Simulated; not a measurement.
## Electric field gradients in Al2P3H3O9

The cell is a diffraction structure from the COD whose atoms were relaxed with PBE, the cell held.

```cif
data_Al2P3H3O9
_symmetry_space_group_name_H-M 'P6_3/m'
_symmetry_Int_Tables_number 176
_cell_length_a 7.8762
_cell_length_b 7.8762
_cell_length_c 7.1237
_cell_angle_alpha 90.000
_cell_angle_beta 90.000
_cell_angle_gamma 120.000
loop_
_atom_site_label
_atom_site_type_symbol
_atom_site_symmetry_multiplicity
_atom_site_Wyckoff_symbol
_atom_site_fract_x
_atom_site_fract_y
_atom_site_fract_z
Al Al 4 f 0.3333 0.6667 0.0549
H H 6 h 0.0174 0.8436 0.2500
P P 6 h 0.9498 0.6416 0.2500
O17 O 6 h 0.1350 0.6172 0.2500
O23 O 12 i 0.8324 0.5603 0.0700
```

One atom of each set is listed.

Method: Kohn–Sham DFT, r2SCAN, plane waves and PAW, scalar-relativistic, 500 eV cutoff, Γ-centred 3×3×3 k-points, Fermi–Dirac smearing 0.02 eV.

C_Q = eQV_zz/h, which is 24.18 MHz for Q = 1 b and V_zz = 10²¹ V/m²; η = (V_xx − V_yy)/V_zz.

²⁷Al: I = 5/2, Q = 146.6 mb; 2H: I = 1, Q = 2.858 mb; O-17: I = 5/2, Q = -25.58 mb. Nuclear quadrupole moments: year-2017 set (Pyykkö).

```csv
site,atoms,first shell,V_zz (10²¹ V/m²),η,C_Q (MHz)
Al,4,6 O at 1.83–1.98 Å,0.29,0.00,1.04
H,6,1 P at 1.40 Å; also 2 O at 2.34 Å,1.70,0.01,0.118
P,6,"1 H at 1.40 Å, 3 O at 1.52–1.56 Å",-3.14,0.51,–
O17,6,"1 P at 1.56 Å, 2 Al at 1.98 Å",9.98,0.50,-6.17
O23,12,"1 P at 1.52 Å, 1 Al at 1.83 Å, angle 144°",10.03,0.23,-6.20
```

An axis of threefold or higher order runs through Al, so V_zz lies along it and η is zero. At H V_zz points along its bond to P (within 1°). At P V_zz points along its shortest bond, to H (within 12°). At O17 V_zz points along its shortest bond, to P (within 5°).

P has no stable isotope with a ground-state quadrupole moment in the table, so no C_Q is given.

The largest force is 0.5 eV/Å, so the atoms aren't at the calculated equilibrium and relaxing them would move these values. With these PAW files V_zz is typically within 2 to 3 % of all-electron values, but misses above 10 % occur on Al. The entry's hydrogen positions were far off; the other atoms hardly move on relaxation.

The run behind this (34 atoms in its input) took 35 s of wall time on one thread of Intel Xeon 6975P-C (Granite Rapids). Command: `dft run input.yaml --threads 1 --pin off --max-ram 2560MiB --backend cpu --events-out ev --progress --plain --runs-dir out`. The host was shared, and the program was a development build.
